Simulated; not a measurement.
An input:

```yaml
crystal:
  lattice:
    - [-1.5011413994, 1.5011413994, 1.5011413994]
    - [1.5011413994, -1.5011413994, 1.5011413994]
    - [1.5011413994, 1.5011413994, -1.5011413994]
  atoms:
    - { symbol: Rh, position: [0.0, 0.0, 0.0] }
hamiltonian:
  xc: revpbe
  pseudopotentials:
    kind: paw
    paw:
      Rh: "pseudopotentials/Rh.paw"
basis:
  ecutwfc: 420
  fft_grid_basis: typed
kpoints:
  mp_grid: { grid: [16, 16, 16], shift: [0, 0, 0] }
magnetization:
  spin_polarized: false
scf:
  occupations: { method: fermi_dirac, width: 0.1 }
  lower_state_search: "off"
output:
  stress: true
```

and its output:

```
Engine: dft, aarch64-unknown-linux-gnu
Pseudopotentials: kind: paw
Pseudopotential: Rh, paw, valence charge 17, recommended cutoff 420 eV (normal) 
Functional definition: revPBE
  parameter kappa = 1.245
  parameter beta = 0.06672455060314922
  exchange = pbe_x(kappa = kappa, mu = beta*pi^2/3)
  correlation = pbe_c(beta = beta)
Crystal: 1 atoms, lattice volume = 13.531 Å³
Basis set: ecut = 420 eV, 249 PW (Γ)
Bands: 13, of which v1, the nominal top of the filled ones, is band 9 counted from 1 (8 counted from 0)
Symmetry: 48 space group operations
Space group: Im-3m (ITA 229), of the structure as read, at distance tolerance 2.4e-5 Å
k-points: 145 of 4096
Non-local potential: Rh, projectors of the file, l = 0: 3, l = 1: 2, l = 2: 2, l = 3: 1
PAW form: soft (Blöchl's): semilocal exchange-correlation on the pseudo side does not see the compensation charge
PAW frozen core: Rh, regenerated for the run's functional, and the local potential with it (the file was generated under x = pbe(κ = 0.804, μ = 0.2195149727645171), c = pbe(β = 0.06672455060314922))
PAW one-centre angular grid: Rh, 590 points (default); XC on 64 Gauss nodes
Initial density: superposition of atomic densities (neutral atoms: chi_scale 0, normalization atom), corrected by the library's trained network
Initial wavefunctions: pseudopotential atomic-orbital guess
Functional: x = revpbe(κ = 1.245, μ = 0.2195149727645171), c = pbe(β = 0.06672455060314922)
SCF iter   1: F=—  HF=-6407.835564 eV  |F-HF|=—  |Δ(HF+E_count)|=         —  Δρ=6.08e-3  dr2=1.89e-3  ethr=1.77e-3  ⟨swp⟩=5.0  Hψ=10424  notcnv=0
SCF iter   2: F=—  HF=-6407.835614 eV  |F-HF|=—  |Δ(HF+E_count)|=   4.98e-5  Δρ=2.97e-3  dr2=2.93e-4  ethr=1.11e-5  ⟨swp⟩=2.3  Hψ=3970  notcnv=0
SCF iter   3: F=—  HF=-6407.835656 eV  |F-HF|=—  |Δ(HF+E_count)|=   4.20e-5  Δρ=1.49e-3  dr2=4.80e-5  ethr=1.72e-6  ⟨swp⟩=2.7  Hψ=2940  notcnv=0
SCF iter   4: F=—  HF=-6407.835702 eV  |F-HF|=—  |Δ(HF+E_count)|=   4.67e-5  Δρ=3.22e-4  dr2=2.48e-6  ethr=2.82e-7  ⟨swp⟩=2.5  Hψ=2820  notcnv=0
iter 5 did not close the SCF: its close was put off for the readings that it lacked (scf_convergence_deferred on its scf_iter line)
SCF iter   5: F=-6407.835706 eV  HF=-6407.835706 eV  |F-HF|=4.53e-8  |Δ(HF+E_count)|=   3.23e-6  Δρ=3.50e-5  dr2=3.34e-8  ethr=1.46e-8  ⟨swp⟩=2.2  Hψ=2613  notcnv=0
SCF iter   6: F=-6407.835706 eV  HF=-6407.835706 eV  |F-HF|=1.26e-10  |Δ(HF+E_count)|=   5.48e-8  Δρ=2.07e-6  dr2=1.01e-10  ethr=1.96e-10  ⟨swp⟩=2.0  Hψ=6335  notcnv=0
SCF 1 converged in 6 iterations: F = -6407.835706 eV  dr2 = 1.01e-10
SCF converged after 6 iterations
Free energy (F): -6407.835706 eV
Harris-Foulkes:  -6407.835706 eV  (|F-HF|=1.26e-10)
Internal energy: -6407.764359 eV  (E = F + TS)
E sigma→0 (E₀):  -6407.800033 eV
Entropy (-TS):   -0.071346 eV (-71.346 meV/atom)
Fermi energy:    22.739814 eV
--- Per-component energies (eV) ---
  E_band       = -74.936187
  E_kinetic    = 575.274322
  E_local      = -1546.844050  (includes V_loc(G=0)·N_el)
  E_nonlocal   = 355.271254
  E_hartree    = 545.950392
  E_xc         = -222.418011
  E_vxc        = -279.037403  (∫ρ·V_xc dr)
  E_paw        = -3592.733331  (= ΣΔE_a)
  E_vpaw       = -271.501899  (= ΣTr[D̂ρ^β])
  E_aug_tail   = 0.000887  (compensation charges beyond the density's cutoff)
  E_ewald      = -2522.190958
  E_core_change = -0.074863  (= ΣΔE_core)
  E_smearing   = -0.071346  (= −TS)
  E_closure    = 0.000000  (closes the sum)
  Σ components = -6407.835706   (vs F -6407.835706, Δ=0.00e0)
--- Stress (GPa, compression-positive) ---
       22.505646      -0.000000       0.000000
        0.000000      22.505646      -0.000000
        0.000000       0.000000      22.505646
  P = ⅓ Tr σ = 22.5056 GPa (225.056 kbar)
```

Launched by

```sh
dft run input.yaml --threads 2 --pin off --max-ram 5120MiB --backend cpu --events-out ev --progress --plain --runs-dir out
```

On 2 threads of Arm Neoverse V2 (shared host) this took about 0.81 s of wall time and 1.4 s of CPU time.
